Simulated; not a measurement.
# Stability of a relaxed cell of Mo4WS8

Atoms and cell were relaxed at zero pressure (4.1 % in volume from the start). The relaxed cell:

```
Mo S W
1.0
     0.00000    4.92834    4.92834
     4.92834    0.00000    4.92834
     4.92834    4.92834    0.00000
Mo S W
4 8 1
Direct
  0.39879 0.39879 0.39879
  0.80362 0.39879 0.39879
  0.39879 0.39879 0.80362
  0.39879 0.80362 0.39879
  0.63304 0.63304 0.63304
  0.10089 0.63304 0.63304
  0.63304 0.63304 0.10089
  0.63304 0.10089 0.63304
  0.13463 0.13463 0.13463
  0.59612 0.13463 0.13463
  0.13463 0.13463 0.59612
  0.13463 0.59612 0.13463
  0.00000 0.00000 0.00000
```

Space group F-43m (No. 216); conventional cell a = 9.857 Å, b = 9.857 Å, c = 9.857 Å, α = 90.00°, β = 90.00°, γ = 90.00°.

Method: PBE, PAW datasets, plane waves to 420 eV, 6×6×6 Γ-centred mesh, fermi-dirac occupations of width 0.100 eV. Spin: none; no U, no spin-orbit coupling.

Problem. What is its formation energy?

Solution. -0.554 eV an atom at 0 K against the elements' lowest computed crystals and the free molecules of gases, with no empirical correction.

Problem. Does it lie on the convex hull?

Solution. Among the phases that we computed and relaxed alike, the lowest mixture with other formulas is 8 % W + 92 % MoS2 (shares of atoms). The cell lies 270 meV an atom above it, so it would gain by splitting into them.

The start was: a known structure type with other elements put in, at an estimated volume. An invented cell need not be a known compound.

Caveats: differences under 20 meV an atom lie within the error of meshes and cutoff; no moments were allowed, so a magnetic state may lie lower; the relaxation keeps the start's symmetry, so a distorted cell may lie lower; a metal without spin among anions, where moments or a distortion may lower the energy; no spin-orbit coupling, which can move compounds of heavy elements by tens of meV.

Timing: the run behind this (13 atoms in its input) took 1.7 min on 2 threads of Arm Neoverse V2. Launch command: `dft run input.yaml --threads 2 --pin off --max-ram 3584MiB --backend cpu --events-out ev --progress --plain --runs-dir out`. The host was shared, so the time is rough. The program was a development build.
